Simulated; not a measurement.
In CdO (rock salt type) the Cd atom of the primitive cell, with all its periodic images, is moved by 0.06 Å along [111].

```yaml
crystal:
  lattice:
    - [0.00000, 2.39000, 2.39000]
    - [2.39000, 0.00000, 2.39000]
    - [2.39000, 2.39000, 0.00000]
  atoms:
    - { symbol: Cd, position: [0.00725, 0.00725, 0.00725] }
    - { symbol: O, position: [0.50000, 0.50000, 0.50000] }
```
Lattice in Å, positions in fractions of it.

Level of theory: HSE06, plane waves, all-electron PAW datasets generated for the crystal, point nucleus (development build).

Cutoff 360 eV; exchange singularity: Wigner-Seitz; k-mesh 4×4×4 Γ-centred; Fermi–Dirac smearing of 0.05 eV; no spin polarisation.

Question: What force results?

Answer: The force on it along the displacement is -0.1311 eV/Å, a force constant of 2.19 eV/Å². The cell stands under a pressure of -5.9 GPa, which shifts the constant from its value at the relaxed volume.

| atom | Fx (eV/Å) | Fy (eV/Å) | Fz (eV/Å) |
| --- | --- | --- | --- |
| Cd1 | -0.0757 | -0.0757 | -0.0757 |
| O2 | 0.0757 | 0.0757 | 0.0757 |

The k-mesh is coarse, so these values belong to this mesh and can lie far from the converged ones.
